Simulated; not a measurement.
Method: DFT PBE, scalar-relativistic, plane waves, PAW. Settings: cutoff 420 eV, Γ-centred meshes spaced at most about 0.3 Å⁻¹, and about 0.25 Å⁻¹ or finer for metals (2π included), Gaussian smearing. Collinear spin in cells that started with moments and kept them past the coarse steps, no spin elsewhere.

All energies are static (0 K, no zero-point motion).

Two relaxed structures of RuCl2:

A. (site moments Ru -2.9 (×2); Cl -0.3 (×4) μB)

Space group P6_3/mmc (No. 194). a = 3.465 Å, b = 3.465 Å, c = 14.693 Å, α = 90.00°, β = 90.00°, γ = 120.00°
| atom | site | symmetry | x | y | z |
| --- | --- | --- | --- | --- | --- |
| Ru | 2c | -6m2 | 0.3333 | 0.6667 | 0.2500 |
| Cl | 4f | 3m. | 0.3333 | 0.6667 | 0.6378 |

B. (site moments under 0.1 μB)

Space group P4/mmm (No. 123). a = 4.320 Å, b = 4.320 Å, c = 2.938 Å, α = 90.00°, β = 90.00°, γ = 90.00°
```tsv
atom	site	symmetry	x	y	z
Ru	1a	4/mmm	0.0000	0.0000	0.0000
Cl	2e	mmm.	0.0000	0.5000	0.5000
```

Question: Which would you expect to be lower, and how large is the difference?

Answer: A is lower, by 224 meV/atom. A has the 2H molybdenite type, space group P6_3/mmc (No. 194), 25.5 Å³/atom and a gap of 0.40 eV on its mesh; B has space group P4/mmm (No. 123), 18.3 Å³/atom and no gap. Counting Cl atoms around Ru (those within 1.25 times the shortest such distance or 1.15 times the sum of covalent radii, 1.27 where that leaves under three), A has Ru 6 and B has Ru 8. Their magnetic states differ too, which can make part of the margin. Even the lower one lies +0.05 eV/atom against the reference forms of the elements (uncorrected), a margin that errors in the energy of the gaseous reference can exceed. In A, Ru is surrounded by 6 Cl at 2.59 Å; around Cl lie 3 Ru at 2.59 Å. In B, around Ru lie 8 Cl at 2.61 Å and 2 Ru at 2.94 Å; Cl has 4 Ru at 2.61 Å and 6 Cl at 2.94–3.06 Å. Both come from invented guesses.

Weakly bound directions are ill-defined at this level, which has no dispersion term (P6_3/mmc), and this can change margins and order among such cells. Kohn–Sham gaps at this level usually fall short of measured ones. Another magnetic order may lie lower. Cells relaxed within their symmetry can be saddle points.

Of two of the runs behind this (PBE cell relaxation; inputs of 3 to 6 atoms), the shorter took 6.3 min of wall time and the longer 13 min, on one thread of Intel Xeon at 2.5 GHz (Skylake/Cascade Lake). Launch command: `dft run input.yaml --threads 1 --pin off --max-ram 2560MiB --backend cpu --events-out ev --progress --plain --runs-dir out`. The hosts were shared, and the program was a development build.
